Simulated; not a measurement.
Equation of state of calcium, fcc

Level of theory: DFT, r2SCAN, plane waves (500 eV) with PAW, scalar-relativistic. (PAW data from PBE, frozen cores regenerated.)

The cell is scaled uniformly from the relaxed one, with fractional coordinates and shape fixed. Energies are extrapolated to zero smearing, pressures are those at the given smearing. Magnetic state: spin not included.

```csv
V (Å³/atom),E − E₀ (meV/atom),P (GPa)
37.957,41.2,2.82
39.682,17.2,1.72
41.407,4.0,0.79
43.133,0.0,0.01
44.858,3.7,-0.65
46.583,14.0,-1.21
48.308,29.7,-1.67
```

**Question.** Fit a third-order Birch-Murnaghan equation.

**Answer.** V₀ = 43.11 Å³/atom, B₀ = 17.9 GPa, B₀′ = 3.2.

Cost: 7 timed runs behind this (r2SCAN equation of state) took 6.5 to 10 s of wall time each (median 8.6 s), on one thread (processor not recorded). The program was a development build.
